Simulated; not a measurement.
The elements of this relaxed trial crystal are hidden behind letters.

```
lattice vectors (Å)
  -1.3526    4.3916    2.5131
   1.3526   -4.3916    2.5131
   1.3526    4.3916   -2.5131
fractional positions
X 0.1237 0.2850 0.8388
X 0.4462 0.2850 0.1612
Z 0.2545 0.7545 0.5000
Z 0.2057 0.9615 0.2442
Z 0.7172 0.9615 0.7558
```

Theory: DFT PBE, scalar-relativistic, plane waves, PAW. Settings of the last relaxation (10-atom cell): 420 eV, 8×6×4 k points, Gaussian smearing of 0.02 eV, no spin polarisation.

* Space group: Imm2 (No. 44)
* Conventional cell: a = 2.705 Å, b = 8.783 Å, c = 5.026 Å
* Volume per atom: 11.94 Å³
* Density: 2.84 g/cm³
* Formation energy: −2.868 eV/atom
* Gap on the 8×6×4 mesh of the 10-atom cell: 4.17 eV

Energies are uncorrected and count from the elements' standard states at the same level.

Question: X is a p-block element of period 3 and Z is a p-block element of period 2. Which elements are they?

Answer: X = Al, Z = O, so the formula is Al2O3. Density times volume gives a mean mass of 2.84 × 11.94/1.6605 = 20.4 u per atom, and this set has 20.4 u. Among the elements that the hints allow, noble gases aside, only these give it. Around Al lie 3 O at 1.78–1.82 Å and 2 O at 1.96 Å; around O on a site of symmetry mm2 lie 4 Al at 1.96 Å; O on a site of symmetry m is surrounded by 3 Al at 1.78–1.82 Å.

The end has P2_1 (No. 4) at a tolerance of 0.01 Å; the cell shown is made exact in the group found at 0.02 Å. Kohn–Sham gaps at this level usually fall short of measured ones. This cell was reached by moving the atoms of another relaxed cell at random and relaxing again, last within the group found; it had no such test of its own.

Wall times with 10 atoms in the input, where recorded: PBE single point, 7.6 s; PBE cell relaxation (2 runs), 76 s to 1.9 min each. They ran on one thread of Arm Neoverse V2. Launch command: `dft run input.yaml --threads 1 --pin off --max-ram 2048MiB --backend cpu --events-out ev --progress --plain --runs-dir out`. This isn't a like-for-like benchmark. The hosts were shared with other jobs. The program was a development build.
